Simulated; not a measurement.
# Structure search: one Si6B candidate

All numbers below come from DFT PBE, scalar-relativistic, plane waves, PAW. Cutoff 420 eV, Gaussian smearing, Γ-centred meshes. Cell and atoms relax first on a coarse mesh, the cell is then made exact in the group found at 0.06 to 0.08 Å, and last on a converged mesh; the steps can't lower the symmetry of their start. No spin polarisation.

This trial cell of Si6B was written down by chemical analogy (R-3m, No. 166). Its size is a guess.

```xyz
14
Lattice="1.8350 1.0594 20.9667 -1.8350 1.0594 20.9667 0.0000 -2.1189 20.9667" Properties=species:S:1:pos:R:3 pbc="T T T"
Si    0.0000    0.0000   10.1089
Si    0.0000    0.0000    7.8625
Si    0.0000    0.0000   43.8054
Si    0.0000    0.0000   46.0518
Si    0.0000    0.0000   28.0804
Si    0.0000    0.0000   25.8339
Si    0.0000    0.0000   52.7911
Si    0.0000    0.0000   55.0375
Si    0.0000    0.0000   19.0946
Si    0.0000    0.0000   16.8482
Si    0.0000    0.0000   34.8196
Si    0.0000    0.0000   37.0661
B     0.0000    0.0000    1.1232
B     0.0000    0.0000   61.7768
```

Energies over the elements count from the elements' standard structures at the same level, with no fitted energy shifts.

Q: Describe the relaxed structure.

A: The symmetry stays R-3m (No. 166). The volume per atom grows by 5.4 %, from 17.5 to 18.4 Å³. The shortest distance goes from 2.25 Å (Si–B, B–B and Si–Si) to 1.69 Å (B–B). Conventional cell: a = 3.725 Å, c = 64.349 Å. Si on its first site is surrounded by 4 Si at 2.32–2.36 Å; Si on its second site has 4 Si at 2.32–2.36 Å; Si on its third site is surrounded by 3 B at 2.24 Å and 1 Si at 2.38 Å; around Si on its fourth site lie 4 Si at 2.32–2.38 Å; B is surrounded by 1 B at 1.69 Å and 3 Si at 2.24 Å; 2 more sites not described.

```
Si B
1.0
     1.86244    1.07528   21.44956
    -1.86244    1.07528   21.44956
     0.00000   -2.15057   21.44956
Si B
12 2
Direct
  0.15999 0.15999 0.15999
  0.12332 0.12332 0.12332
  0.68932 0.68932 0.68932
  0.72624 0.72624 0.72624
  0.44323 0.44323 0.44323
  0.40659 0.40659 0.40659
  0.84001 0.84001 0.84001
  0.87668 0.87668 0.87668
  0.31068 0.31068 0.31068
  0.27376 0.27376 0.27376
  0.55677 0.55677 0.55677
  0.59341 0.59341 0.59341
  0.01314 0.01314 0.01314
  0.98686 0.98686 0.98686
```

Q: Give its energy and gap.

A:

| Item | Value |
| --- | --- |
| Energy over the elements | +0.21 eV/atom |
| Gap on the 12×12×12 mesh of the 14-atom cell | 0 eV (a metal) |

A positive value: parting into the elements would lower its energy.

The last run used Gaussian smearing of 0.10 eV. A structure relaxed within its symmetry needn't be a true minimum. Another cell of the same search, in R-3, lies 72 meV/atom lower, so this cell isn't the stable form at this level.

Cost: 3 of the runs behind this (PBE cell relaxation; inputs of 14 atoms) took 41 s to 4.1 min of wall time each, on one thread of AMD EPYC 9R45 (Zen 5). Launch command: `dft run input.yaml --threads 1 --pin off --max-ram 2560MiB --backend cpu --events-out ev --progress --plain --runs-dir out`. The hosts were shared, so the times are rough. The program was a development build.
